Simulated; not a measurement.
WSTe (Janus 2H monolayer) was relaxed with 5 functionals in a PAW code, cell and atoms free, the symmetry of the start kept (meshes: PBE 12×12×1, r2SCAN 12×12×1, PBEsol 12×12×1, LDA 12×12×1, HSE06 6×6×1). These are computed values for a spin-unpolarised cell that may be hypothetical; none is a measurement.

The LDA result:
```cif
data_structure
_symmetry_space_group_name_H-M 'P 1'
_symmetry_Int_Tables_number 1
_cell_length_a 3.2951
_cell_length_b 3.2951
_cell_length_c 31.2656
_cell_angle_alpha 90.000
_cell_angle_beta 90.000
_cell_angle_gamma 120.000
_cell_volume 293.99
loop_
_atom_site_label
_atom_site_type_symbol
_atom_site_fract_x
_atom_site_fract_y
_atom_site_fract_z
_atom_site_occupancy
W1 W 0.33333 0.66667 0.29240 1
S1 S 0.66667 0.33333 0.33942 1
Te1 Te 0.66667 0.33333 0.23175 1
```
Two periodic directions, a and b.

In-plane lattice: a = 3.295 Å, b = 3.295 Å, γ = 120.0°; thickness between the outer nuclei 3.37 Å. Around W lie 3 S at 2.40 Å and 3 Te at 2.69 Å; around S lie 3 W at 2.40 Å; around Te lie 3 W at 2.69 Å and 6 Te at 3.30 Å.

Q: How does the cell change with PBEsol?

A: a = 3.316 Å; the area differs by +1.3 % from LDA's. W has 3 S at 2.42 Å and 3 Te at 2.70 Å; S has 3 W at 2.42 Å; Te has 3 W at 2.70 Å.

Q: How does the cell change with HSE06?

A: a = 3.333 Å; the area differs by +2.3 % from LDA's. W has 3 S at 2.42 Å and 3 Te at 2.70 Å; S has 3 W at 2.42 Å; Te has 3 W at 2.70 Å.

Q: Held at the r2SCAN cell, what mean stress do LDA and PBE find, and does its sign point to their own minimum?

A: Yes. LDA -3.68 N/m, and its relaxed area is -4.0 % from r2SCAN's; PBE +0.78 N/m, and its relaxed area is +0.3 % from r2SCAN's. Compression counts positive, so a positive stress asks for a larger cell.
